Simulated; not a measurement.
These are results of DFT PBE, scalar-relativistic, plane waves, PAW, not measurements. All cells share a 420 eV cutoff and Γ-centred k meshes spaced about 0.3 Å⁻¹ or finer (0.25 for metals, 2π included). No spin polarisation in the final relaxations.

Temperature and zero-point effects are left out. All come from trial cells, and lower structures may exist.

Question: Order these relaxed structures of HfTi2Ge3 by energy, lowest first, with the energy over the lowest of them.
A.

```cif
data_structure
_symmetry_space_group_name_H-M 'Cmcm'
_symmetry_Int_Tables_number 63
_cell_length_a 11.0343
_cell_length_b 9.8067
_cell_length_c 3.7709
_cell_angle_alpha 90.000
_cell_angle_beta 90.000
_cell_angle_gamma 90.000
_cell_volume 408.05
loop_
_atom_site_label
_atom_site_type_symbol
_atom_site_symmetry_multiplicity
_atom_site_Wyckoff_symbol
_atom_site_fract_x
_atom_site_fract_y
_atom_site_fract_z
_atom_site_occupancy
Hf1 Hf 4 c 0.50000 0.35983 0.25000 1
Ti1 Ti 8 g 0.33594 0.85982 0.25000 1
Ge1 Ge 4 c 0.50000 0.08849 0.25000 1
Ge2 Ge 8 g 0.17553 0.90532 0.75000 1
```

B.

```cif
data_structure
_symmetry_space_group_name_H-M 'P-3m1'
_symmetry_Int_Tables_number 164
_cell_length_a 3.7740
_cell_length_b 3.7740
_cell_length_c 8.9281
_cell_angle_alpha 90.000
_cell_angle_beta 90.000
_cell_angle_gamma 120.000
_cell_volume 110.13
loop_
_atom_site_label
_atom_site_type_symbol
_atom_site_symmetry_multiplicity
_atom_site_Wyckoff_symbol
_atom_site_fract_x
_atom_site_fract_y
_atom_site_fract_z
_atom_site_occupancy
Hf1 Hf 1 a 0.00000 0.00000 0.00000 1
Ti1 Ti 2 d 0.66667 0.33333 0.66088 1
Ge1 Ge 2 d 0.66667 0.33333 0.18051 1
Ge2 Ge 1 b 0.00000 0.00000 0.50000 1
```

Answer: A (0 meV/atom), B (83 meV/atom). Forms: A Cmcm; B P-3m1. Counting Ge atoms around Hf and Ti (those within 1.25 times the shortest such distance or 1.15 times the sum of covalent radii; a plus sign parts nearer from farther groups): A has Hf 5+2, Ti 7; B has Hf 6, Ti 6. A holds Ge–Ge chains (shortest 2.56 Å); in B the shortest Ge–Ge distance is 3.59 Å.

These runs have no spin–orbit coupling, which can matter for Hf. Cells relaxed within their symmetry can be saddle points. Some types were kept out of the candidates beforehand, so the set may lack a known form.

Timing: 4 of the runs behind this (PBE cell relaxation; inputs of 6 to 12 atoms) took 67 s to 4.5 min of wall time each, on one thread of Intel Xeon Platinum 8375C (Ice Lake). Launch command: `dft run input.yaml --threads 1 --pin off --max-ram 2560MiB --backend cpu --events-out ev --progress --plain --runs-dir out`. The hosts were shared with other jobs. The program was a development build.
